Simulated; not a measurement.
# Al3GaN4 (P-4m2) at 2 levels of theory

One geometry, relaxed with PBE; plane waves with PAW potentials, scalar-relativistic. No spin polarisation. Gaps are the least over mesh and band path; pressure is positive in compression.

```
Al Ga N
1.0
     3.14201    0.00000    0.00000
     0.00000    3.14201    0.00000
     0.00000    0.00000    8.85999
Al Ga N
3 1 4
Cartesian
  1.5710 1.5710 2.2520
  0.0000 0.0000 4.4300
  1.5710 1.5710 6.6080
  0.0000 0.0000 0.0000
  1.5710 0.0000 1.1765
  0.0000 1.5710 3.3400
  1.5710 0.0000 5.5200
  0.0000 1.5710 7.6835
```

```json
{"level": "PBE", "cutoff (eV)": "420", "k mesh": "8×8×4", "gap (eV)": "3.21", "pressure (GPa)": "0.0"}
```

What comes out on the same cell with r2SCAN?

```tsv
level	cutoff (eV)	k mesh	gap (eV)	pressure (GPa)
r2SCAN	500	8×8×4	3.77	-5.0
```

It was reached by relaxing an invented guess, and it needn't be the stable form of this composition.

Wall times with 8 atoms in the input, where recorded: PBE cell relaxation, 2.3 s; PBE single point, 22 s; r2SCAN single point, 31 s. They ran on 4 threads of AMD EPYC 9R45 (Zen 5). The times give a sense of scale, and aren't a controlled comparison. The hosts were shared, and the program was a development build.
